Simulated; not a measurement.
Level of theory: DFT PBE, scalar-relativistic, plane waves, PAW. Settings: cutoff 420 eV, Γ-centred meshes spaced at most about 0.3 Å⁻¹, and about 0.25 Å⁻¹ or finer for metals (2π included), Gaussian smearing. No spin polarisation.

Each guess is relaxed in cell and atoms at zero pressure, on a coarse mesh first where it starts far from rest and then on a converged one. The steps can't lower the symmetry of the start, but it can rise. Energies are static (0 K, no zero-point motion).

Two unrelaxed guesses for W₃C:

Guess 1.

```yaml
crystal:
  lattice:
    - [0.00000, 3.41447, 3.41447]
    - [3.41447, 0.00000, 3.41447]
    - [3.41447, 3.41447, 0.00000]
  atoms:
    - { symbol: W, position: [0.75000, 0.75000, 0.75000] }
    - { symbol: W, position: [0.00000, 0.00000, 0.00000] }
    - { symbol: W, position: [0.25000, 0.25000, 0.25000] }
    - { symbol: C, position: [0.50000, 0.50000, 0.50000] }
```

Guess 2.

```yaml
crystal:
  lattice:
    - [4.27838, 0.00000, 0.00000]
    - [0.00000, 4.27838, 0.00000]
    - [0.00000, 0.00000, 4.27838]
  atoms:
    - { symbol: W, position: [0.50000, 0.00000, 0.00000] }
    - { symbol: W, position: [0.00000, 0.50000, 0.00000] }
    - { symbol: W, position: [0.00000, 0.00000, 0.50000] }
    - { symbol: C, position: [0.00000, 0.00000, 0.00000] }
```

Question: Do they relax into the same structure? If not, which is lower?

Answer: No. Guess 2 ends lower, by 0.33 eV/atom. Guess 1: Fm-3m at 19.9 Å³/atom → Fm-3m (BiF3 (D0_3) type) at 14.2 Å³/atom; Guess 2: Pm-3m at 19.6 Å³/atom → Pm-3m (anti-ReO3 type) at 17.3 Å³/atom. Counting W atoms around C (those within 1.25 times the shortest such distance or 1.15 times the sum of covalent radii, 1.27 where that leaves under three; a plus sign parts nearer from farther groups), the end of guess 1 has C 8+6 and the end of guess 2 has C 6. End of guess 1. Conventional cell: a = 6.107 Å. W on a site of symmetry -43m has 4 C at 2.64 Å, 4 W at 2.64 Å and 6 W at 3.05 Å; around W on a site of symmetry m-3m lie 8 W at 2.64 Å and 6 C at 3.05 Å; around C lie 8 W at 2.64 Å and 6 W at 3.05 Å. End of guess 2. Conventional cell: a = 4.102 Å. W has 2 C at 2.05 Å and 8 W at 2.90 Å; around C lie 6 W at 2.05 Å.

Ends held by symmetry can be saddle points. Neither end is the lowest form computed: that has space group R-3c (No. 167) and lies 1.10 eV/atom below the better end. Even the lowest of the cells shown lies +1.14 eV/atom against the elements. These runs have no spin–orbit coupling, which can matter for W.

Some structure types and database cells were kept out of the candidates from the start, so a known form may be missing.
